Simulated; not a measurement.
**BaTa3Re: rattling a relaxed structure**

The cell was found from a structure generator's guess, not taken from experiment.

All numbers below come from DFT PBE, scalar-relativistic, plane waves, PAW. Settings: cutoff 420 eV, Γ-centred mesh 10×10×6 on the computed 5-atom cell, Gaussian smearing of 0.10 eV; no spin polarisation.

The cell below (5 atoms, space group P4mm (No. 99)) is relaxed within its symmetry.

```
Ba Ta Re
1.0
     4.36509    0.00000    0.00000
     0.00000    4.36509    0.00000
     0.00000    0.00000    6.16452
Ba Ta Re
1 3 1
Direct
  0.00000 0.00000 0.09826
  0.50000 0.00000 0.58959
  0.00000 0.50000 0.58959
  0.50000 0.50000 0.87219
  0.50000 0.50000 0.35038
```

For the test a repeat of it with 10 atoms (edges 4.37, 6.16, 8.73 Å) was strained at random (σ = 1.5 % a component), the atoms were moved at random (σ = 0.05 Å), and all was relaxed again on a coarse 6×4×4 mesh (in the run’s order of axes) with 0.20 eV smearing, with no symmetry imposed.

Spin–orbit coupling, which can matter for Re and Ta, is left out.

**Question.** What happens?

**Answer.** It returns, within 1 meV/atom of the unmoved cell on that mesh and with the same symmetry when read at 0.1 Å (Pmm2 at 0.01 Å, so small strains and shifts remain). So it is stable against the distortions that fit this cell and that this random move excites. Modes that don't fit the cell aren't tested.

Wall times, where recorded: PBE single point (10 atoms), 45 s; PBE cell relaxation (2 runs, 5 to 10 atoms), 2.8 to 8.8 min each. They ran on one thread of Intel Xeon at 2.7 GHz. Launch command: `dft run input.yaml --threads 1 --pin off --max-ram 2560MiB --backend cpu --events-out ev --progress --plain --runs-dir out`. Each time covers all that its run computed. The hosts were shared, and the program was a development build.
